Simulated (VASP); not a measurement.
## Be₂C in VASP 6.6.1, single-point calculation

INCAR

```
PREC = Accurate
NSW = 0
LREAL = .FALSE.
ISIF = 2
EDIFF = 1E-7
ISMEAR = -4
METAGGA = R2SCAN
NELM = 120
ALGO = Normal
ENCUT = 520
NBANDS = 28
SIGMA = 0.1
LASPH = .TRUE.
IBRION = -1
LCHARG = .FALSE.
LWAVE = .FALSE.
```

KPOINTS

```
KPOINTS created by Atomic Simulation Environment
0
Gamma
10 10 10
0 0 0
```

POSCAR

```
C  Be
 1.0000000000000000
     0.0000000000000000    2.1604856385000000    2.1604856385000000
     2.0956710692999998    0.0000000000000000    2.1604856385000000
     2.0956710692999998    2.1604856385000000    0.0000000000000000
 C   Be
   1   2
Cartesian
  0.0000000000000000  0.0000000000000000  0.0000000000000000
  1.0478355346499999  1.0802428192500000  1.0802428192500000
  3.1435066039499997  3.2407284577500000  3.2407284577500000
```

The recommended PBE PAW datasets give the neutral cell 8 valence electrons.

Command

```
mpirun -np 1 vasp_std
```

**Question.** Predict the outcome of this run.

**Answer.** It converged. Results: gap between bands v and c on the k mesh 1.07 eV; least direct gap on the k mesh 4.20 eV; pressure 7.7 GPa. Band v is the last that the valence electrons fill when counted band by band, and c is the next.

OSZICAR

```
N       E                     dE             d eps       ncg     rms          rms(c)
DAV:   1     0.870772680134E+01    0.87077E+01   -0.34293E+03  5720   0.269E+02
DAV:   2    -0.210375425341E+02   -0.29745E+02   -0.28363E+02  6992   0.803E+01
DAV:   3    -0.216259334842E+02   -0.58839E+00   -0.58506E+00  7128   0.876E+00
DAV:   4    -0.216269142258E+02   -0.98074E-03   -0.98066E-03  6752   0.394E-01
DAV:   5    -0.216269160197E+02   -0.17938E-05   -0.17938E-05  6872   0.180E-02    0.527E+00
DAV:   6    -0.193568401308E+02    0.22701E+01   -0.17858E+00  6176   0.323E+00    0.271E+00
DAV:   7    -0.194015153829E+02   -0.44675E-01   -0.14751E-01  6620   0.129E+00    0.138E+00
DAV:   8    -0.194309443302E+02   -0.29429E-01   -0.23522E-02  6140   0.630E-01    0.126E-01
DAV:   9    -0.194310882025E+02   -0.14387E-03   -0.10065E-03  7236   0.960E-02    0.634E-02
DAV:  10    -0.194311361928E+02   -0.47990E-04   -0.46124E-05  6644   0.295E-02    0.201E-02
DAV:  11    -0.194311494352E+02   -0.13242E-04   -0.21067E-06  7236   0.658E-03    0.299E-03
DAV:  12    -0.194311486788E+02    0.75633E-06   -0.33456E-07  6564   0.244E-03    0.889E-04
DAV:  13    -0.194311484606E+02    0.21822E-06   -0.16838E-08  5580   0.497E-04    0.252E-04
DAV:  14    -0.194311484476E+02    0.13022E-07   -0.42856E-10  3784   0.841E-05
   1 F= -.19431148E+02 E0= -.19431148E+02  d E =0.000000E+00
```

On sound settings r²SCAN gives a gap of 1.07 eV on its mesh and a pressure of 7.7 GPa for the intended cell.

Timing: the VASP run behind this (3 atoms in its input) took 1.7 min on one MPI rank of Intel Xeon Platinum 8488C. The host was shared with other jobs, which can slow a run.
